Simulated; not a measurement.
**SiO under compression: one row to predict**

The structure comes from a proposed guess, relaxed at this level; another structure or a mixture of phases may lie lower.

These are results of an electronic-structure code, DFT PBE, scalar-relativistic, plane waves, PAW, not measurements. Cutoff 420 eV, Γ-centred 12×12×12 mesh (4-atom cell), Gaussian smearing of 0.01 eV, no spin polarisation.

```yaml
crystal:
  lattice:
    - [-2.02577, 2.67446, 3.20045]
    - [2.02577, -2.67446, 3.20045]
    - [2.02577, 2.67446, -3.20045]
  atoms:
    - { symbol: Si, position: [0.59946, 0.34946, 0.25000] }
    - { symbol: Si, position: [0.40054, 0.65054, 0.75000] }
    - { symbol: O, position: [0.50000, 0.50000, 0.00000] }
    - { symbol: O, position: [0.00000, 0.50000, 0.50000] }
```

The cell was set to several volumes, with shape and atoms relaxed at each where symmetry leaves them free. Pressure is positive in compression, and energies count from the lowest row.

```tsv
row	V (Å³/atom)	P (GPa)	ΔE (meV/atom)
1	15.259	14.62	84.7
2	15.779	?	?
3	16.299	6.12	18.7
4	16.819	2.79	4.4
5	17.339	0.00	0.0
6	17.860	-2.37	3.9
7	18.380	-4.29	14.8
8	19.073	-6.30	37.8
```

Question: Find B = −V·ΔP/ΔV from rows 4 and 6 and from rows 1 and 3, and from the two its slope B′ and its value B0 at zero pressure.

Answer: Rows 4 and 6 give −(16.819 + 17.860)/2 × (-2.37 − (2.79))/(17.860 − 16.819) = 85.9 GPa at a mean pressure of 0.21 GPa. Rows 1 and 3 give −(15.259 + 16.299)/2 × (6.12 − (14.62))/(16.299 − 15.259) = 129.0 GPa at a mean pressure of 10.37 GPa. So B′ = (129.0 − 85.9)/(10.37 − (0.21)) = 4.24 and B0 = 85.9 − 4.24 × (0.21) = 85.0 GPa. A third-order Birch–Murnaghan fit to all the energies gives B0 = 84.4 GPa and B′ = 4.9.

Question: Estimate the pressure and energy of row 2.

Answer: From row 5, V0 = 17.339 × (1 + (0.00)/85.0) = 17.339 Å³/atom. Murnaghan's form P = (B0/B′)·[(V0/V)^B′ − 1] gives (85.0/4.24) × [(17.339/15.779)^4.24 − 1] = 9.85 GPa; the computed pressure is 10.04 GPa, so the estimate is off by -0.19 GPa. The work of compression from row 3, with the mean of the two pressures, gives ΔE = 18.7 + (9.85 + 6.12)/2 × (16.299 − 15.779)/160.2 × 1000 = 44.6 meV/atom (1 eV/Å³ = 160.2 GPa); the computed value is 44.8 meV/atom.

All volumes keep the k mesh of the relaxed cell. A later test with randomly moved atoms came back to the same energy, though modes that don't fit the test's cell weren't probed.

SiO stiffens smoothly under compression, from 85.9 GPa near zero pressure to 129.0 GPa in the compressed range, as short-range repulsion grows faster than the bonding attraction. The coordinates describe a framework in which each silicon has two silicon and two oxygen neighbours, so zigzag Si–Si chains are joined by oxygen bridges. Its stiffness is close to that of elemental silicon and well above that of quartz, although quartz too is built from strong Si–O bonds. The difference probably lies in the bridges: quartz compresses largely by bending Si–O–Si hinges and rotating nearly rigid tetrahedra, whereas here each oxygen sits on an inversion centre and its bridge stays straight. Compression must then work more on bond lengths and on the angles at silicon.

The fitted B′ of 4.9 exceeds the finite-difference 4.24, as expected if the bulk modulus rises more slowly at higher pressure, and this probably explains the slightly low pressure estimate for row 2. Since Si–O–Si links usually prefer to bend, a lower-symmetry version of this framework could be noticeably softer.

Wall time of the runs with 4 atoms in the input, where recorded: PBE fixed-volume relaxation (7 runs), 79 s to 1.8 min each; PBE cell relaxation (2 runs), 86 s to 1.7 min each. They ran on one thread of Arm Neoverse V2. Launch command: `dft run input.yaml --threads 1 --pin off --max-ram 2560MiB --backend cpu --events-out ev --progress --plain --runs-dir out`. The times give a sense of scale, and aren't a controlled comparison. The hosts were shared, and the program was a development build.
